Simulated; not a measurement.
Computed with DFT PBE, scalar-relativistic, plane waves, PAW. Settings: cutoff 420 eV, Γ-centred meshes spaced at most about 0.3 Å⁻¹, and about 0.25 Å⁻¹ or finer for metals (2π included), Gaussian smearing. Spin is collinear in cells that carry moments; the others ran without spin or lost their moments.

Each guess is relaxed in cell and atoms at zero pressure, on a coarse mesh first where it starts far from rest and then on a converged one. The steps can't lower the symmetry of the start, but it can rise. Energies are static (0 K, no zero-point motion).

Two unrelaxed guesses for Ru2Rh:

A.

```
CELL_PARAMETERS angstrom
0.00000 2.70451 2.70451
2.70451 0.00000 2.70451
2.70451 2.70451 0.00000
ATOMIC_POSITIONS crystal
Ru 0.25000 0.25000 0.25000
Ru 0.75000 0.75000 0.75000
Rh 0.00000 0.00000 0.00000
```

B.

```
CELL_PARAMETERS angstrom
0.00000 3.50987 3.50987
3.50987 0.00000 3.50987
3.50987 3.50987 0.00000
ATOMIC_POSITIONS crystal
Ru 0.62500 0.62500 0.62500
Ru 0.12500 0.62500 0.62500
Ru 0.62500 0.62500 0.12500
Ru 0.62500 0.12500 0.62500
Rh 0.00000 0.00000 0.00000
Rh 0.25000 0.25000 0.25000
```

Question: Do they relax into the same structure? If not, which is lower?

Answer: No. B ends lower, by 0.33 eV/atom. A: Fm-3m at 13.2 Å³/atom → Fm-3m (fluorite type) at 16.6 Å³/atom; B: Fd-3m at 14.4 Å³/atom → Fd-3m (cubic Laves (C15) type) at 14.8 Å³/atom. Counting all near atoms (those within 1.25 times the shortest distance at each site; a plus sign parts nearer from farther groups), the end of A has Ru 4+6, Rh 8 and the end of B has Ru 6+6, Rh 16. End of A. Conventional cell: a = 5.842 Å. Ru is surrounded by 4 Rh at 2.53 Å and 6 Ru at 2.92 Å; around Rh lie 8 Ru at 2.53 Å. End of B. Conventional cell: a = 7.088 Å. Ru is surrounded by 6 Ru at 2.51 Å and 6 Rh at 2.94 Å; around Rh lie 12 Ru at 2.94 Å and 4 Rh at 3.07 Å.

Ends held by symmetry can be saddle points. Neither end is the lowest form computed: that has Ru and Rh ordered on hcp sites, space group P6_3/mmc (No. 194) and lies 0.57 eV/atom below the better end. Even the lowest of the cells shown lies +0.57 eV/atom against the elements. The magnetic state reached may not be the lowest. Some candidate types were left out of the draw beforehand, so a known form may be missing.
